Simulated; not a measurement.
Method: DFT PBE, scalar-relativistic, plane waves, PAW. Settings: cutoff 420 eV, Γ-centred meshes spaced at most about 0.3 Å⁻¹, and about 0.25 Å⁻¹ or finer for metals (2π included), Gaussian smearing. No spin polarisation.

Each guess is relaxed in cell and atoms at zero pressure, on a coarse mesh first where it starts far from rest and then on a converged one. The steps can't lower the symmetry of the start, but it can rise. Energies are static (0 K, no zero-point motion).

Two unrelaxed guesses for Ge₅S:

A.

```cif
data_structure
_symmetry_space_group_name_H-M 'F-43m'
_symmetry_Int_Tables_number 216
_cell_length_a 7.8443
_cell_length_b 7.8443
_cell_length_c 7.8443
_cell_angle_alpha 90.000
_cell_angle_beta 90.000
_cell_angle_gamma 90.000
_cell_volume 482.68
loop_
_atom_site_label
_atom_site_type_symbol
_atom_site_symmetry_multiplicity
_atom_site_Wyckoff_symbol
_atom_site_fract_x
_atom_site_fract_y
_atom_site_fract_z
_atom_site_occupancy
Ge1 Ge 16 e 0.62500 0.12500 0.87500 1
Ge2 Ge 4 d 0.25000 0.25000 0.75000 1
S1 S 4 a 0.00000 0.00000 0.00000 1
```

B.

```cif
data_structure
_symmetry_space_group_name_H-M 'P-6m2'
_symmetry_Int_Tables_number 187
_cell_length_a 3.4260
_cell_length_b 3.4260
_cell_length_c 12.1573
_cell_angle_alpha 90.000
_cell_angle_beta 90.000
_cell_angle_gamma 120.000
_cell_volume 123.58
loop_
_atom_site_label
_atom_site_type_symbol
_atom_site_symmetry_multiplicity
_atom_site_Wyckoff_symbol
_atom_site_fract_x
_atom_site_fract_y
_atom_site_fract_z
_atom_site_occupancy
Ge1 Ge 2 i 0.66667 0.33333 0.82633 1
Ge2 Ge 1 a 0.00000 0.00000 0.00000 1
Ge3 Ge 2 g 0.00000 0.00000 0.34852 1
S1 S 1 f 0.66667 0.33333 0.50000 1
```

Task: Where do they end, and which end is lower?

Result: B ends lower, by 220 meV/atom. A: F-43m at 20.1 Å³/atom → F-43m at 19.9 Å³/atom; B: P-6m2 at 20.6 Å³/atom → P-6m2 at 20.7 Å³/atom. Counting Ge atoms around S (those within 1.25 times the shortest such distance or 1.15 times the sum of covalent radii, 1.27 where that leaves under three; the shortest distance is added where it exceeds 1.18 times the sum of covalent radii), the end of A has S 16 from 3.2 Å and the end of B has S 6 from 2.8 Å. End of A. Conventional cell: a = 7.822 Å. Ge on a site of symmetry 3m has 6 Ge at 2.76–2.77 Å, 3 S at 3.24 Å and 3 Ge at 3.24 Å; Ge on a site of symmetry -43m has 12 Ge at 3.24 Å and 4 S at 3.39 Å; S has 16 Ge at 3.24–3.39 Å (long against covalent radii, as for large ions). End of B. Conventional cell: a = 3.769 Å, c = 10.076 Å. Ge on a site of symmetry 3m has 6 Ge at 2.67–2.81 Å and 1 Ge at 3.09 Å; Ge on a site of symmetry -6m2 has 6 Ge at 2.67 Å; S is surrounded by 6 Ge at 2.77 Å; 1 more site not described.

Ends held by symmetry can be saddle points. Even the lowest of the cells shown lies +0.25 eV/atom against the elements. Some candidate types were left out of the draw beforehand, so a known form may be missing.
